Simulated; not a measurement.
AlAs: all-electron results

```
Al As
1.0
     4.04184    0.00000    0.00000
    -2.02092    3.50034    0.00000
     0.00000    0.00000    6.64323
Al As
2 2
Direct
  0.33333 0.66667 0.00073
  0.66667 0.33333 0.50073
  0.33333 0.66667 0.37527
  0.66667 0.33333 0.87527
```

Atom numbers follow the list: Al1, Al2, As3, As4.

The cell was built from the wurtzite type and relaxed in the same program, and has space group P6_3mc; it needn't be a known or the stable phase.

All numbers are computed: DFT, PBE, all-electron LAPW, scalar-relativistic; DFT, PBE, PAW with the program's default frozen-core files, scalar-relativistic; DFT, PBE, all-electron PAW with datasets made for the crystal, scalar-relativistic.

For LAPW: a Γ-centred 12×12×6 k mesh, Fermi–Dirac smearing of 0.03 eV, basis error target 1 meV/atom, no spin polarisation. PAW takes a cutoff of 420 eV at this cell. The crystal-made all-electron datasets (AE datasets) take a cutoff of 160 eV at this cell. The runs share mesh, smearing and spin set-up. Values come from LAPW unless marked.

| Quantity | Value |
| --- | --- |
| Bader charges (from the PAW run) | Al1 +1.95, As3 -1.95 e |
| Löwdin charges (with 0.11 e of the cell spilling out of the atomic basis, so their sizes and signs hang on that basis) | Al1 0.32, As3 -0.27 e |
| Pressure at this cell | -0.02 GPa |
| Volume per atom | 158.6 bohr³ |

(1) Give the computed value. Field gradients Vzz (crystal-made datasets).

(2) Predict this quantity. Band gap.

Results:

(1) Al1 0.10 (η = 0.00), As3 0.74 (η = 0.00) in 10²¹ V/m².

(2) 1.69 eV, direct at Γ.

Run times: 3 timed runs behind this (inputs of 4 atoms) took 29 s to 2.6 min of wall time each, on one thread of Arm Neoverse V2. Launch command: `dft run input.yaml --threads 1 --pin off --max-ram 3072MiB --backend cpu --events-out ev --progress --plain --runs-dir out`. The hosts were shared, and the program was a development build.
